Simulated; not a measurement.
**SiS2: a single-point run**

Wanted: a converged single-point run for SiS2, and a check of what comes out. The structure is shown as the input types it. The cell is built on a prototype (3R-MoS2 type) and needn't be the phase found in nature.

Method: density functional or hybrid calculation with the settings of its input, plane waves (as first typed).

1 further run of the same task is left out (it didn't finish).

**1. Starting point**

It takes space group R3m (No. 160, trigonal). Conventional cell: a = 3.227 Å, b = 3.227 Å, c = 18.030 Å, α = 90.00°, β = 90.00°, γ = 120.00°. Si (site symmetry 3m) has 6 S at 2.36 Å as nearest neighbours. S (site symmetry 3m) has 3 Si at 2.36 Å as nearest neighbours.

Structure file:

```cif
data_structure
_symmetry_space_group_name_H-M 'P 1'
_symmetry_Int_Tables_number 1
_cell_length_a 6.2920
_cell_length_b 6.2920
_cell_length_c 6.2920
_cell_angle_alpha 29.713
_cell_angle_beta 29.713
_cell_angle_gamma 29.713
_cell_volume 54.18
loop_
_atom_site_label
_atom_site_type_symbol
_atom_site_fract_x
_atom_site_fract_y
_atom_site_fract_z
_atom_site_occupancy
Si1 Si 0.00000 0.00000 0.00000 1
S1 S 0.41364 0.41364 0.41364 1
S2 S 0.25303 0.25303 0.25303 1
```

**2. Input and run**

input.yaml

```yaml
crystal:
  lattice:
    - [1.6132639468, 0.931418374, 6.009943671]
    - [-1.6132639468, 0.931418374, 6.009943671]
    - [0.0, -1.8628367479, 6.009943671]
  atoms:
    - { symbol: Si, position: [-1.027e-07, -1.027e-07, -1.027e-07] }
    - { symbol: S, position: [0.4136392393, 0.4136392393, 0.4136392393] }
    - { symbol: S, position: [0.2530275301, 0.2530275301, 0.2530275301] }
kpoints:
  mp_grid: { grid: [2, 4, 6] }
hamiltonian:
  xc: pbe
scf:
  occupations: { method: fermi_dirac, width: 0.02 }
  n_extra_bands: 4
output:
  forces: true
  stress: true
  eigenvalues: true
```

Started as:

```console
$ dft run input.yaml --threads 4 --pin off --max-ram 3686MiB --backend cpu --events-out ev --progress --plain --runs-dir out
```

Q: Will this input give a usable result? If not, why, and what should change?

The program finished normally, with warnings (symmetry narrowed by mesh). Its log warns: «crystal.symmetry: narrowed to the stabiliser of the k-point mesh — unitary ops 6 → 1; excluded 5 operations that carry a point of the 2×4×6 mesh (shift [0, 0 ...»

Look at the input: kpoints.mp_grid.grid is [2, 4, 6]. The mesh has lower symmetry than the crystal, so equivalent directions are sampled differently.

Run again and compare: set kpoints.mp_grid.grid to [6, 6, 6].

Of two timed runs behind this (inputs of 3 atoms), the shorter took 0.98 s of wall time and the longer 1.1 s, on 4 threads of Arm Neoverse N1. For example: PBE single point, 1.1 s. The hosts were shared with other jobs. The program was a development build.
